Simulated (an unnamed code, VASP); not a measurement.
**TaS2: VASP beside the unnamed code**

Contents of INCAR:

```
SYSTEM = TaS2
  PREC = Accurate
  ENCUT = 520
  EDIFF = 1E-6
  ISMEAR = 0
  SIGMA = 0.1
  LREAL = .False.
  LASPH = .True.
  NELM = 100
  ALGO = Fast
  ISIF = 2
  LWAVE = .False.
  LCHARG = .False.
  LDIPOL = .True.
  IDIPOL = 3
  DIPOL = 0.5 0.5 0.390
  GGA = PE
  IVDW = 12
  NBANDS = 32
```

KPOINTS

```
regular mesh
0
Gamma
  12 12 1
  0 0 0
```

The input POSCAR:

```
TaS2
1.0
    3.3438574903      0.0000000000      0.0000000000
   -1.6719287451      2.8958655332      0.0000000000
    0.0000000000      0.0000000000     23.6691225099
Ta S
2 4
Direct
    0.0000000000      0.0000000000      0.2552811421
    1.0000000000      1.0000000000      0.5246008540
    0.3333333333      0.6666666667      0.3204411677
    0.6666666667      0.3333333333      0.1901211166
    0.6666666667      0.3333333333      0.5897608796
    0.3333333333      0.6666666667      0.4594408285
```

Input for the unnamed code:

```yaml
crystal:
  lattice:
    - [3.3438574903, 0.0, 0.0]
    - [-1.6719287451, 2.8958655332, 0.0]
    - [0.0, 0.0, 23.6691225099]
  atoms:
    - { symbol: Ta, position: [0.0, 0.0, 0.2552811421] }
    - { symbol: S, position: [0.3333333333, 0.6666666667, 0.3204411677] }
    - { symbol: S, position: [0.6666666667, 0.3333333333, 0.1901211166] }
    - { symbol: Ta, position: [1.0, 1.0, 0.524600854] }
    - { symbol: S, position: [0.6666666667, 0.3333333333, 0.5897608796] }
    - { symbol: S, position: [0.3333333333, 0.6666666667, 0.4594408285] }
basis:
  ecutwfc: 420
kpoints:
  mp_grid: { grid: [12, 12, 1] }
hamiltonian:
  xc: pbe
  dispersion: d3bj
scf:
  occupations: { method: gaussian, width: 0.1 }
output:
  forces: true
  eigenvalues: true
efield:
  axis: 3
  dipole_correction: true
  ramp_width: 0.04
```

Alike in both runs: task single point; functional PBE; dispersion D3(BJ); k mesh 12 × 12 × 1; occupations gaussian, width 0.1 eV; no spin polarisation.

|  | VASP | unnamed code |
| --- | --- | --- |
| version | VASP 6.6.1 | unnamed code |
| potentials or method | VASP PAW PBE potentials, release 64 (Ta_pv, S) | scalar-relativistic, plane waves, PAW |
| plane-wave cutoff (eV) | 520 | 420 |
| valence electrons in the cell | 46 | 50 |

```csv
,VASP,unnamed code,unnamed code less VASP
gap on the k mesh at the Fermi level (eV),none,none,-
rms of the force components (eV/Å),0.051,0.052,+0.0008
```

A gap of «none» marks a metal or a gap that the smearing closes. The two sets of potentials don't hold the same shells in valence.

The runs have no spin-orbit coupling, so splittings on Ta are missing.

How long it took:

|  | VASP | unnamed code |
| --- | --- | --- |
| wall time | not given | 8.4 s |
| run on | 1 core | 1 thread |
| processor | Intel Xeon 6975P-C (Granite Rapids) | Intel Xeon Platinum 8259CL (Skylake/Cascade Lake) |
| launch command | `mpirun -np 1 vasp_std > vasp.out` | `dft run input.yaml --threads 1 --pin off --max-ram 3072MiB --backend cpu --events-out ev --progress --plain --runs-dir out` |

Each time is that of a single run on a shared host, so it is rough. A time includes anything else that the run computed. The unnamed code was a development build.
